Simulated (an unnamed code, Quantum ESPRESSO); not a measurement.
# Complex bands of LiF, rock salt type, lattice constant set to 4.151 Å, part 2 of 4

Aim: how fast states decay in the gap of LiF, rock salt type, lattice constant set to 4.151 Å.

Quantum ESPRESSO 7.5; plane-wave DFT, PBE, PseudoDojo norm-conserving pseudopotentials; cross-check by the unnamed code with PAW datasets.

So far. Step 2 (SCF with pw.x): The run needed 8 iterations to bring the estimated error under 1e-09 Ry.

The structure was built from a prototype and need not be the compound's stable phase.

### 3. Complex bands with pwcond.x

Level of this step: complex band structure by pwcond; plane-wave DFT, PBE, PseudoDojo norm-conserving pseudopotentials (Quantum ESPRESSO).

ikind = 0 solves one period of the crystal for all kz, real and complex, at each energy and k across. ewind and epsproj trim the two-dimensional plane-wave basis; nz1 sets the subslabs.

The input, cbs.in:

```
&inputcond
  outdir = './out'
  prefixl = 'scf'
  band_file = 'cbs'
  ikind = 0
  ewind = 4.0
  epsproj = 1e-05
  nz1 = 7
  energy0 = 8.96
  denergy = -0.28
/
4
  0.00000000 0.00000000 1.00000000
  0.50000000 0.00000000 1.00000000
  0.50000000 0.50000000 1.00000000
  0.25000000 0.00000000 1.00000000
40
```

On the command line:

```bash
$ OMP_NUM_THREADS=1 mpirun -n 2 pwcond.x -in cbs.in > cbs.out
```

What it wrote:

```text
[banner, memory and clock lines left out]
Program PWCOND v.7.5 starts

          URL

     ./out/scf.save/

     IMPORTANT: XC functional enforced from input :
     Exchange-correlation= PBE
                           (   1   4   3   4   0   0   0)
     Any further DFT definition will be discarded
     Please, verify this is what you really want

     Reading collected, re-writing distributed wavefunctions

===== INPUT FILE containing the left lead =====

     GEOMETRY:

     lattice parameter (alat)  =       5.5467  a.u.
     the volume                =     241.3375 (a.u.)^3
     the cross section         =      30.7662 (a.u.)^2
     l of the unit cell        =       1.4142 (alat)
     number of atoms/cell      =            4
     number of atomic types    =            2

     crystal axes: (cart. coord. in units of alat)
               a(1) = (  1.0000  0.0000  0.0000 )
               a(2) = (  0.0000  1.0000  0.0000 )
               a(3) = (  0.0000  0.0000  1.4142 )

   Cartesian axes

     site n.     atom                  positions (alat units)
          1        Li     tau(  1)=(  0.0000  0.0000  1.4142  )
          2        F      tau(  2)=(  0.5000  0.5000  1.4142  )
          3        Li     tau(  3)=(  0.5000  0.5000  0.7071  )
          4        F      tau(  4)=(  0.0000  0.0000  0.7071  )

     nr1s                      =           30
     nr2s                      =           30
     nr3s                      =           45
     nr1sx                     =           30
     nr2sx                     =           30
     nr3sx                     =           45
     nr1                       =           30
     nr2                       =           30
     nr3                       =           45
     nr1x                      =           30
     nr2x                      =           30
     nr3x                      =           45

 _______________________________
  Radii of nonlocal spheres:

     type       ibeta     ang. mom.          radius (alat units)
       Li         1         0                    0.2488
       Li         2         0                    0.2524
       Li         3         1                    0.2001
       Li         4         1                    0.2001
       F          1         0                    0.2326
       F          2         0                    0.2344
       F          3         1                    0.2596
       F          4         1                    0.2632
       F          5         2                    0.2903
----- General information -----

----- Complex band structure calculation -----

     nrx                       =           30
     nry                       =           30
     nz1                       =            7

     energy0               =         9.0E+00
     denergy               =        -2.8E-01
     nenergy               =         40
     ecut2d                =         7.2E+01
     ewind                 =         4.0E+00
     epsproj               =         1.0E-05

     number of k_|| points=    4
                       cryst. coord.
        k(    1) = (   0.0000000   0.0000000), wk =   0.2500000
        k(    2) = (   0.5000000   0.0000000), wk =   0.2500000
        k(    3) = (   0.5000000   0.5000000), wk =   0.2500000
        k(    4) = (   0.2500000   0.0000000), wk =   0.2500000
----- Information about left lead -----

     nocros                   =           21
     noins                    =           21
     norb                     =           63
     norbf                    =           63
     nrz                      =           45

      iorb      type   ibeta   ang. mom.   m       position (alat)
        1        1       1        0        1   taunew(   1)=(  0.0000  0.0000  0.0000)
        2        1       2        0        1   taunew(   2)=(  0.0000  0.0000  0.0000)
        3        1       3        1        1   taunew(   3)=(  0.0000  0.0000  0.0000)
        4        1       3        1        2   taunew(   4)=(  0.0000  0.0000  0.0000)
        5        1       3        1        3   taunew(   5)=(  0.0000  0.0000  0.0000)
        6        1       4        1        1   taunew(   6)=(  0.0000  0.0000  0.0000)
        7        1       4        1        2   taunew(   7)=(  0.0000  0.0000  0.0000)
        8        1       4        1        3   taunew(   8)=(  0.0000  0.0000  0.0000)
        9        2       1        0        1   taunew(   9)=(  0.5000  0.5000  0.0000)
       10        2       2        0        1   taunew(  10)=(  0.5000  0.5000  0.0000)
       11        2       3        1        1   taunew(  11)=(  0.5000  0.5000  0.0000)
       12        2       3        1        2   taunew(  12)=(  0.5000  0.5000  0.0000)
       13        2       3        1        3   taunew(  13)=(  0.5000  0.5000  0.0000)
       14        2       4        1        1   taunew(  14)=(  0.5000  0.5000  0.0000)
       15        2       4        1        2   taunew(  15)=(  0.5000  0.5000  0.0000)
       16        2       4        1        3   taunew(  16)=(  0.5000  0.5000  0.0000)
       17        2       5        2        1   taunew(  17)=(  0.5000  0.5000  0.0000)
       18        2       5        2        2   taunew(  18)=(  0.5000  0.5000  0.0000)
       19        2       5        2        3   taunew(  19)=(  0.5000  0.5000  0.0000)
       20        2       5        2        4   taunew(  20)=(  0.5000  0.5000  0.0000)
       21        2       5        2        5   taunew(  21)=(  0.5000  0.5000  0.0000)
       22        1       1        0        1   taunew(  22)=(  0.5000  0.5000  0.7071)
       23        1       2        0        1   taunew(  23)=(  0.5000  0.5000  0.7071)
       24        1       3        1        1   taunew(  24)=(  0.5000  0.5000  0.7071)
       25        1       3        1        2   taunew(  25)=(  0.5000  0.5000  0.7071)
       26        1       3        1        3   taunew(  26)=(  0.5000  0.5000  0.7071)
       27        1       4        1        1   taunew(  27)=(  0.5000  0.5000  0.7071)
       28        1       4        1        2   taunew(  28)=(  0.5000  0.5000  0.7071)
       29        1       4        1        3   taunew(  29)=(  0.5000  0.5000  0.7071)
       30        2       1        0        1   taunew(  30)=(  0.0000  0.0000  0.7071)
       31        2       2        0        1   taunew(  31)=(  0.0000  0.0000  0.7071)
       32        2       3        1        1   taunew(  32)=(  0.0000  0.0000  0.7071)
       33        2       3        1        2   taunew(  33)=(  0.0000  0.0000  0.7071)
       34        2       3        1        3   taunew(  34)=(  0.0000  0.0000  0.7071)
       35        2       4        1        1   taunew(  35)=(  0.0000  0.0000  0.7071)
[...]
38        2       5        2        1   taunew(  38)=(  0.0000  0.0000  0.7071)
       39        2       5        2        2   taunew(  39)=(  0.0000  0.0000  0.7071)
       40        2       5        2        3   taunew(  40)=(  0.0000  0.0000  0.7071)
       41        2       5        2        4   taunew(  41)=(  0.0000  0.0000  0.7071)
       42        2       5        2        5   taunew(  42)=(  0.0000  0.0000  0.7071)
       43        1       1        0        1   taunew(  43)=(  0.0000  0.0000  1.4142)
       44        1       2        0        1   taunew(  44)=(  0.0000  0.0000  1.4142)
       45        1       3        1        1   taunew(  45)=(  0.0000  0.0000  1.4142)
       46        1       3        1        2   taunew(  46)=(  0.0000  0.0000  1.4142)
       47        1       3        1        3   taunew(  47)=(  0.0000  0.0000  1.4142)
       48        1       4        1        1   taunew(  48)=(  0.0000  0.0000  1.4142)
       49        1       4        1        2   taunew(  49)=(  0.0000  0.0000  1.4142)
       50        1       4        1        3   taunew(  50)=(  0.0000  0.0000  1.4142)
       51        2       1        0        1   taunew(  51)=(  0.5000  0.5000  1.4142)
       52        2       2        0        1   taunew(  52)=(  0.5000  0.5000  1.4142)
       53        2       3        1        1   taunew(  53)=(  0.5000  0.5000  1.4142)
       54        2       3        1        2   taunew(  54)=(  0.5000  0.5000  1.4142)
       55        2       3        1        3   taunew(  55)=(  0.5000  0.5000  1.4142)
       56        2       4        1        1   taunew(  56)=(  0.5000  0.5000  1.4142)
       57        2       4        1        2   taunew(  57)=(  0.5000  0.5000  1.4142)
       58        2       4        1        3   taunew(  58)=(  0.5000  0.5000  1.4142)
       59        2       5        2        1   taunew(  59)=(  0.5000  0.5000  1.4142)
       60        2       5        2        2   taunew(  60)=(  0.5000  0.5000  1.4142)
       61        2       5        2        3   taunew(  61)=(  0.5000  0.5000  1.4142)
       62        2       5        2        4   taunew(  62)=(  0.5000  0.5000  1.4142)
       63        2       5        2        5   taunew(  63)=(  0.5000  0.5000  1.4142)
    k slab    z(k)  z(k+1)     crossing(iorb=1,norb)
    1   0.0000 0.0314 0.0314   111111111111111111111000000000000000000000000000000000000000000
    2   0.0314 0.0629 0.0314   111111111111111111111000000000000000000000000000000000000000000
    3   0.0629 0.0943 0.0314   111111111111111111111000000000000000000000000000000000000000000
    4   0.0943 0.1257 0.0314   111111111111111111111000000000000000000000000000000000000000000
    5   0.1257 0.1571 0.0314   111111111111111111111000000000000000000000000000000000000000000
    6   0.1571 0.1886 0.0314   111111111111111111111000000000000000000000000000000000000000000
    7   0.1886 0.2200 0.0314   111111111111111111111000000000000000000000000000000000000000000
    8   0.2200 0.2514 0.0314   110000001111111111111000000000000000000000000000000000000000000
    9   0.2514 0.2828 0.0314   010000000011111111111000000000000000000000000000000000000000000
   10   0.2828 0.3143 0.0314   000000000000000011111000000000000000000000000000000000000000000
   11   0.3143 0.3457 0.0314   000000000000000000000000000000000000000000000000000000000000000
   12   0.3457 0.3771 0.0314   000000000000000000000000000000000000000000000000000000000000000
   13   0.3771 0.4086 0.0314   000000000000000000000000000000000000000000000000000000000000000
   14   0.4086 0.4400 0.0314   000000000000000000000000000000000000011111000000000000000000000
   15   0.4400 0.4714 0.0314   000000000000000000000110000000011111111111000000000000000000000
   16   0.4714 0.5028 0.0314   000000000000000000000110000001111111111111000000000000000000000
   17   0.5028 0.5343 0.0314   000000000000000000000111111111111111111111000000000000000000000
   18   0.5343 0.5657 0.0314   000000000000000000000111111111111111111111000000000000000000000
   19   0.5657 0.5971 0.0314   000000000000000000000111111111111111111111000000000000000000000
   20   0.5971 0.6285 0.0314   000000000000000000000111111111111111111111000000000000000000000
   21   0.6285 0.6600 0.0314   000000000000000000000111111111111111111111000000000000000000000
   22   0.6600 0.6914 0.0314   000000000000000000000111111111111111111111000000000000000000000
   23   0.6914 0.7228 0.0314   000000000000000000000111111111111111111111000000000000000000000
   24   0.7228 0.7542 0.0314   000000000000000000000111111111111111111111000000000000000000000
   25   0.7542 0.7857 0.0314   000000000000000000000111111111111111111111000000000000000000000
   26   0.7857 0.8171 0.0314   000000000000000000000111111111111111111111000000000000000000000
   27   0.8171 0.8485 0.0314   000000000000000000000111111111111111111111000000000000000000000
   28   0.8485 0.8800 0.0314   000000000000000000000111111111111111111111000000000000000000000
   29   0.8800 0.9114 0.0314   000000000000000000000111111111111111111111000000000000000000000
   30   0.9114 0.9428 0.0314   000000000000000000000110000001111111111111000000000000000000000
   31   0.9428 0.9742 0.0314   000000000000000000000110000000011111111111000000000000000000000
   32   0.9742 1.0057 0.0314   000000000000000000000000000000000000011111000000000000000000000
   33   1.0057 1.0371 0.0314   000000000000000000000000000000000000000000000000000000000000000
   34   1.0371 1.0685 0.0314   000000000000000000000000000000000000000000000000000000000000000
   35   1.0685 1.0999 0.0314   000000000000000000000000000000000000000000000000000000000000000
   36   1.0999 1.1314 0.0314   000000000000000000000000000000000000000000000000000000000011111
   37   1.1314 1.1628 0.0314   000000000000000000000000000000000000000000010000000011111111111
   38   1.1628 1.1942 0.0314   000000000000000000000000000000000000000000110000001111111111111
   39   1.1942 1.2257 0.0314   000000000000000000000000000000000000000000111111111111111111111
   40   1.2257 1.2571 0.0314   000000000000000000000000000000000000000000111111111111111111111
   41   1.2571 1.2885 0.0314   000000000000000000000000000000000000000000111111111111111111111
   42   1.2885 1.3199 0.0314   000000000000000000000000000000000000000000111111111111111111111
   43   1.3199 1.3514 0.0314   000000000000000000000000000000000000000000111111111111111111111
   44   1.3514 1.3828 0.0314   000000000000000000000000000000000000000000111111111111111111111
   45   1.3828 1.4142 0.0314   000000000000000000000000000000000000000000111111111111111111111
 ngper, shell number =          177          27
 ngper, n2d =          177          58
---  E-Ef =    8.9600000  k =    0.0000000   0.0000000
---  ie =          1  ik =          1
 Nchannels of the left tip =            1
 Right moving states:
   k1(2pi/a)   k2(2pi/a)   E-Ef (eV)
   0.2456234  -0.0000000   8.9600000
 Left moving states:
   k1(2pi/a)   k2(2pi/a)   E-Ef (eV)
  -0.2456234  -0.0000000   8.9600000

---  E-Ef =    8.6800000  k =    0.0000000   0.0000000
---  ie =          2  ik =          1
 Nchannels of the left tip =            1
 Right moving states:
   k1(2pi/a)   k2(2pi/a)   E-Ef (eV)
   0.1788460  -0.0000000   8.6800000
 Left moving states:
   k1(2pi/a)   k2(2pi/a)   E-Ef (eV)
  -0.1788460  -0.0000000   8.6800000
[... further energies and points left out ...]
---  E-Ef =   -1.6800000  k =    0.2500000   0.0000000
---  ie =         39  ik =          4
 Nchannels of the left tip =            1
 Right moving states:
   k1(2pi/a)   k2(2pi/a)   E-Ef (eV)
  -0.4644734  -0.0000000  -1.6800000
 Left moving states:
   k1(2pi/a)   k2(2pi/a)   E-Ef (eV)
   0.4644734   0.0000000  -1.6800000

---  E-Ef =   -1.9600000  k =    0.2500000   0.0000000
---  ie =         40  ik =          4
 Nchannels of the left tip =            1
 Right moving states:
   k1(2pi/a)   k2(2pi/a)   E-Ef (eV)
   0.3616677  -0.0000000  -1.9600000
 Left moving states:
   k1(2pi/a)   k2(2pi/a)   E-Ef (eV)
  -0.3616677  -0.0000000  -1.9600000

Note: The following floating-point exceptions are signalling: IEEE_UNDERFLOW_FLAG IEEE_DENORMAL
Note: The following floating-point exceptions are signalling: IEEE_UNDERFLOW_FLAG IEEE_DENORMAL
```

Numbers from this step:

```
peak of the smallest κ at the zone centre : 0.831 Å⁻¹
energy of the peak at the zone centre     : 3.36 eV
```

K across = (0, 0) in the cell's reciprocal vectors; values within 0.0025 1/Å of each other count once, columns are sorted by size at each energy, a dash where no further value was kept. The Im kz of the slowest decaying states by energy, zero at the highest filled level of the SCF mesh:

| energy (eV) | decay 1 (Å⁻¹) | decay 2 (Å⁻¹) | decay 3 (Å⁻¹) |
| --- | --- | --- | --- |
| -1.96 | 0.966 | 1.51 | 2.04 |
| -1.68 | 0.857 | 1.50 | 2.01 |
| -1.12 | 0.521 | 1.49 | 1.95 |
| -0.84 | 1.48 | 1.92 | 2.11 |
| -0.56 | 1.48 | 1.88 | 2.10 |
| 0.00 | 1.48 | 1.80 | 2.06 |
| 0.28 | 0.313 | 0.5 | 1.50 |
| 0.56 | 0.437 | 0.686 | 1.52 |
| 1.12 | 0.599 | 0.913 | 1.56 |
| 1.40 | 0.658 | 0.994 | 1.54 |
| 1.68 | 0.706 | 1.06 | 1.53 |
| 2.24 | 0.777 | 1.18 | 1.49 |
| 2.52 | 0.8 | 1.23 | 1.48 |
| 2.80 | 0.817 | 1.28 | 1.47 |
| 3.36 | 0.831 | 1.37 | 1.45 |
| 3.64 | 0.83 | 1.42 | 1.44 |
| 4.20 | 0.814 | 1.42 | 1.56 |
| 4.48 | 0.8 | 1.41 | 1.64 |
| 4.76 | 0.783 | 1.41 | 1.63 |
| 5.32 | 0.739 | 1.39 | 1.63 |
| 5.60 | 0.713 | 1.39 | 1.62 |
| 5.88 | 0.683 | 1.38 | 1.62 |
| 6.44 | 0.613 | 1.36 | 1.60 |
| 6.72 | 0.571 | 1.36 | 1.57 |
| 7.00 | 0.524 | 1.35 | 1.55 |
| 7.56 | 0.408 | 1.33 | 1.50 |
| 7.84 | 0.331 | 1.33 | 1.48 |
| 8.12 | 0.225 | 1.32 | 1.45 |
| 8.68 | 1.30 | 1.40 | 1.54 |
| 8.96 | 1.29 | 1.38 | 1.53 |

K across = (0, 0) in the cell's reciprocal vectors. Re kz of states that move upwards against energy, zero at the highest filled level of the SCF mesh:

| energy (eV) | channel 1 (Å⁻¹) | channel 2 (Å⁻¹) | channel 3 (Å⁻¹) |
| --- | --- | --- | --- |
| -1.96 | 0.493 | - | - |
| -1.40 | 0.709 | - | - |
| -0.84 | -0.594 | 0.118 | 0.118 |
| -0.28 | -0.593 | -0.593 | -0.332 |
| 0.00 | -0.125 | -0.125 | -0.0523 |
| 0.56 | - | - | - |
| 1.12 | - | - | - |
| 1.68 | - | - | - |
| 2.24 | - | - | - |
| 2.80 | - | - | - |
| 3.36 | - | - | - |
| 3.64 | - | - | - |
| 4.20 | - | - | - |
| 4.76 | - | - | - |
| 5.32 | - | - | - |
| 5.88 | - | - | - |
| 6.44 | - | - | - |
| 7.00 | - | - | - |
| 7.28 | - | - | - |
| 7.84 | - | - | - |
| 8.40 | 0.102 | - | - |
| 8.96 | 0.372 | - | - |

K across = (1/2, 0) in the cell's reciprocal vectors; values within 0.0025 1/Å of each other count once, columns are sorted by size at each energy, a dash where no further value was kept. Im kz of the slowest decaying states against energy, zero at the highest filled level of the SCF mesh:

```csv
energy (eV),decay 1 (Å⁻¹),decay 2 (Å⁻¹),decay 3 (Å⁻¹)
-1.96,1.55,1.58,2.93
-1.68,1.53,1.56,2.92
-1.12,1.39,1.56,2.89
-0.84,1.29,1.29,1.56
-0.56,1.14,1.14,1.56
0.00,0.24,0.952,0.961
0.28,0.364,1.16,1.16
0.56,0.444,1.25,1.55
1.12,0.548,1.36,-
1.40,0.585,1.39,1.54
1.68,0.616,1.42,1.53
2.24,0.661,1.45,-
2.52,0.679,1.46,1.51
2.80,0.693,1.47,1.50
3.36,0.714,1.48,1.49
3.64,0.721,1.48,2.65
4.20,0.729,1.46,1.48
4.48,0.73,1.45,1.48
4.76,0.73,1.44,1.48
5.32,0.725,1.42,1.47
5.60,0.72,1.41,1.47
5.88,0.714,1.40,1.46
6.44,0.696,1.38,1.45
6.72,0.684,1.36,1.44
7.00,0.671,1.35,1.43
7.56,0.637,1.33,1.41
7.84,0.617,1.32,1.40
8.12,0.594,1.30,1.39
8.68,0.537,1.28,1.37
8.96,0.501,1.27,1.36
```

K across = (1/2, 1/2) in the cell's reciprocal vectors; values within 0.0025 1/Å of each other count once, columns are sorted by size at each energy, a dash where no further value was kept. The Im kz of the slowest decaying states by energy, zero at the highest filled level of the SCF mesh:

| energy (eV) | decay 1 (Å⁻¹) | decay 2 (Å⁻¹) | decay 3 (Å⁻¹) |
| --- | --- | --- | --- |
| -1.96 | 0.842 | 2.57 | 2.85 |
| -1.40 | 0.674 | 2.53 | 2.82 |
| -0.84 | 0.086 | 2.50 | 2.79 |
| -0.28 | 0.484 | 0.597 | 2.46 |
| 0.00 | 0.574 | 0.698 | 2.44 |
| 0.56 | 0.702 | 0.815 | 2.40 |
| 1.12 | 0.794 | 0.885 | 2.35 |
| 1.68 | 0.864 | 0.933 | 2.31 |
| 2.24 | 0.92 | 0.967 | 2.27 |
| 2.80 | 0.967 | 0.992 | 2.22 |
| 3.36 | 1.01 | 1.01 | 2.17 |
| 3.64 | 1.02 | 1.02 | 2.14 |
| 4.20 | 1.03 | 1.06 | 2.09 |
| 4.76 | 1.04 | 1.09 | 2.03 |
| 5.32 | 1.04 | 1.12 | 1.97 |
| 5.88 | 1.04 | 1.15 | 1.90 |
| 6.44 | 1.04 | 1.18 | 1.82 |
| 7.00 | 1.04 | 1.23 | 1.73 |
| 7.28 | 1.04 | 1.25 | 1.67 |
| 7.84 | 1.03 | 1.37 | 1.50 |
| 8.40 | 1.02 | 1.41 | 2.19 |
| 8.96 | 1.01 | 1.37 | 2.15 |

K across = (1/4, 0) in the cell's reciprocal vectors; values within 0.0025 1/Å of each other count once, columns are sorted by size at each energy, a dash where no further value was kept. The Im kz of the slowest decaying states by energy, zero at the highest filled level of the SCF mesh:

```csv
energy (eV),decay 1 (Å⁻¹),decay 2 (Å⁻¹),decay 3 (Å⁻¹)
-1.96,0.397,1.13,1.61
-1.68,0.314,1.03,1.60
-1.12,0.767,1.59,2.03
-0.84,0.534,1.59,2.00
-0.56,0.162,1.59,1.97
0.00,0.195,1.58,1.91
0.28,0.373,0.615,1.58
0.56,0.472,0.835,1.58
1.12,0.595,1.12,1.57
1.40,0.638,1.25,1.56
1.68,0.672,1.42,1.54
2.24,0.725,1.51,1.55
2.52,0.744,1.52,1.54
2.80,0.761,1.53,1.54
3.36,0.786,1.52,1.54
3.64,0.795,1.51,1.54
4.20,0.807,1.50,1.54
4.48,0.811,1.49,1.54
4.76,0.813,1.48,1.54
5.32,0.812,1.46,1.53
5.60,0.809,1.45,1.53
5.88,0.805,1.44,1.52
6.44,0.791,1.42,1.51
6.72,0.782,1.41,1.50
7.00,0.771,1.40,1.50
7.56,0.742,1.37,1.48
7.84,0.723,1.36,1.47
8.12,0.7,1.35,1.46
8.68,0.639,1.33,1.44
8.96,0.593,1.31,1.43
```

(Continued in part 3 of 4.)

[Logs are printed without paths, hosts, clocks, repeated set-up lines and the standing remarks that a program may print on its own settings, such as how far it seeks lower states.]

[Hosts, paths, dates, database ids (printed as entryN), source tags and the programs' standing remarks are cut or masked in the printed files.]

[Maps of the electrostatic potential energy from the unnamed code leave out the sawtooth potential of an applied field or a dipole correction, so their vacuum need not be flat; planar profiles and work functions include it.]
